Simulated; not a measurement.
The cell below belongs to a search over invented structures; it isn't taken from experiment.

Input and command of a plane-wave DFT calculation:

```yaml
crystal:
  lattice:
    - [5.1681206281, 0.0, 0.0]
    - [-2.584060314, 4.4757237537, 0.0]
    - [0.0, 0.0, 5.2048216637]
  atoms:
    - { symbol: Zr, position: [0.0, 0.0, 0.5] }
    - { symbol: Ti, position: [0.0, 0.6655567602, 0.0] }
    - { symbol: Ti, position: [0.6655567602, 0.0, 0.0] }
    - { symbol: Ti, position: [0.3344432398, 0.3344432398, 0.0] }
    - { symbol: Ti, position: [0.3333333333, 0.6666666667, 0.5] }
    - { symbol: Ti, position: [0.6666666667, 0.3333333333, 0.5] }
    - { symbol: "N", position: [0.0, 0.3423848362, 0.7545535615] }
    - { symbol: "N", position: [0.6576151638, 0.6576151638, 0.7545535615] }
    - { symbol: "N", position: [0.3423848362, 0.0, 0.7545535615] }
    - { symbol: "N", position: [0.0, 0.3423848362, 0.2454464385] }
    - { symbol: "N", position: [0.6576151638, 0.6576151638, 0.2454464385] }
    - { symbol: "N", position: [0.3423848362, 0.0, 0.2454464385] }
basis:
  ecutwfc: 420
kpoints:
  mp_grid: { grid: [12, 12, 8] }
hamiltonian:
  xc: pbe
scf:
  occupations: { method: gaussian, width: 0.1 }
output:
  forces: true
  stress: true
  eigenvalues: true
  write_density: true
  write_potential: true
  elf: true
  volumetric_format: npy
relax:
  adjacent_minimum: "off"
  f_tol: 0.01
  max_steps: 80
  cell: { stress_tol: 0.05 }
```

```bash
dft run input.yaml --threads 4 --pin off --max-ram 8192MiB --backend cpu --events-out ev --progress --plain --runs-dir out
```

Processor: AMD EPYC 7R43 64-Core Processor (Zen 3), 4 threads, on a host shared with other jobs.

**Question.** Estimate time, memory and problem size.

**Answer.** About 64 s, peak memory 0.93 GiB. It solves 63 bands at 95 k points (after reduction by symmetry) with about 2399 plane waves (on the last cell), in 28 SCF iterations over 4 ionic steps.
